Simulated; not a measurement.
Theory: DFT PBE, scalar-relativistic, plane waves, PAW. Settings: cutoff 420 eV, Γ-centred meshes spaced at most about 0.3 Å⁻¹, and about 0.25 Å⁻¹ or finer for metals (2π included), Gaussian smearing. No spin polarisation.

Each guess is relaxed in cell and atoms at zero pressure, on a coarse mesh first where it starts far from rest and then on a converged one. The steps can't lower the symmetry of the start, but it can rise. Energies are static (0 K, no zero-point motion).

Two unrelaxed guesses for GaCu3Au:

A.

```cif
data_structure
_symmetry_space_group_name_H-M 'Pm-3m'
_symmetry_Int_Tables_number 221
_cell_length_a 4.2397
_cell_length_b 4.2397
_cell_length_c 4.2397
_cell_angle_alpha 90.000
_cell_angle_beta 90.000
_cell_angle_gamma 90.000
_cell_volume 76.21
loop_
_atom_site_label
_atom_site_type_symbol
_atom_site_symmetry_multiplicity
_atom_site_Wyckoff_symbol
_atom_site_fract_x
_atom_site_fract_y
_atom_site_fract_z
_atom_site_occupancy
Ga1 Ga 1 a 0.00000 0.00000 0.00000 1
Cu1 Cu 3 c 0.00000 0.50000 0.50000 1
Au1 Au 1 b 0.50000 0.50000 0.50000 1
```

B.

```cif
data_structure
_symmetry_space_group_name_H-M 'Cmmm'
_symmetry_Int_Tables_number 65
_cell_length_a 5.7489
_cell_length_b 5.7648
_cell_length_c 4.0733
_cell_angle_alpha 90.000
_cell_angle_beta 90.000
_cell_angle_gamma 90.000
_cell_volume 134.99
loop_
_atom_site_label
_atom_site_type_symbol
_atom_site_symmetry_multiplicity
_atom_site_Wyckoff_symbol
_atom_site_fract_x
_atom_site_fract_y
_atom_site_fract_z
_atom_site_occupancy
Ga1 Ga 2 a 0.00000 0.00000 0.00000 1
Cu1 Cu 2 d 0.00000 0.00000 0.50000 1
Cu2 Cu 4 e 0.25000 0.75000 0.00000 1
Au1 Au 2 c 0.50000 0.00000 0.50000 1
```

Question: Which guess leads to the lower structure, and by how much?

Answer: B ends lower, by 280 meV/atom. A: Pm-3m at 15.2 Å³/atom → Pm-3m (antiperovskite type) at 22.1 Å³/atom; B: Cmmm at 13.5 Å³/atom → Cmmm at 18.1 Å³/atom. Counting all near atoms (those within 1.25 times the shortest distance at each site; a plus sign parts nearer from farther groups; a slash parts the counts of unlike sites), the end of A has Ga 12+8, Cu 2, Au 6 and the end of B has Ga 6, Cu 2+2/4, Au 2. End of A. Conventional cell: a = 4.800 Å. Around Ga lie 12 Cu at 3.39 Å; around Cu lie 2 Au at 2.40 Å, 4 Ga at 3.39 Å and 8 Cu at 3.39 Å; Au is surrounded by 6 Cu at 2.40 Å. End of B. Conventional cell: a = 5.003 Å, b = 8.037 Å, c = 4.510 Å. Around Ga lie 6 Cu at 2.26–2.37 Å; around Cu on a site of symmetry mmm lie 2 Ga at 2.26 Å and 2 Au at 2.50 Å; around Au lie 2 Cu at 2.50 Å; 1 more site not described.

Ends held by symmetry can be saddle points. Even the lowest of the cells shown lies +0.44 eV/atom against the elements. These runs have no spin–orbit coupling, which can matter for Au. Some candidate types were left out of the draw beforehand, so a known form may be missing.
